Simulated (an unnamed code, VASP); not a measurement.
Two plane-wave programs on KBr

```
K Br
1.0
     0.00000    3.32765    3.32765
     3.32765    0.00000    3.32765
     3.32765    3.32765    0.00000
K Br
1 1
Cartesian
  0.0000 0.0000 0.0000
  3.3277 3.3277 3.3277
```

The cell was built by a generator and needn't be a form met in nature.

Alike in both runs: task relaxation of cell and atoms; functional PBE; k mesh 5 × 5 × 5; no spin polarisation.

|  | VASP | unnamed code |
| --- | --- | --- |
| version | VASP 6.6.1 | unnamed code |
| potentials or method | VASP PAW PBE potentials, release 64 (K_sv, Br) | PAW plane waves |
| plane-wave cutoff (eV) | 600 | 420 |
| occupations | fermi-dirac, width 0.1 eV | fermi-dirac |
| valence electrons in the cell | 16 | 16 |

```csv
,VASP,unnamed code,unnamed code less VASP
"gap on the k mesh at the Fermi level, each at its own relaxed structure (eV)",4.30,4.31,+0.010
relaxed volume (Å³/atom),37.80,37.67,-0.131
relaxed cell length with the largest relative difference (Å),4.746,4.741,-0.0055
energy change over the relaxation (meV/atom),-1,-1,+0.2
```

A hybrid or GW would open this gap; PBE tends to underestimate it.
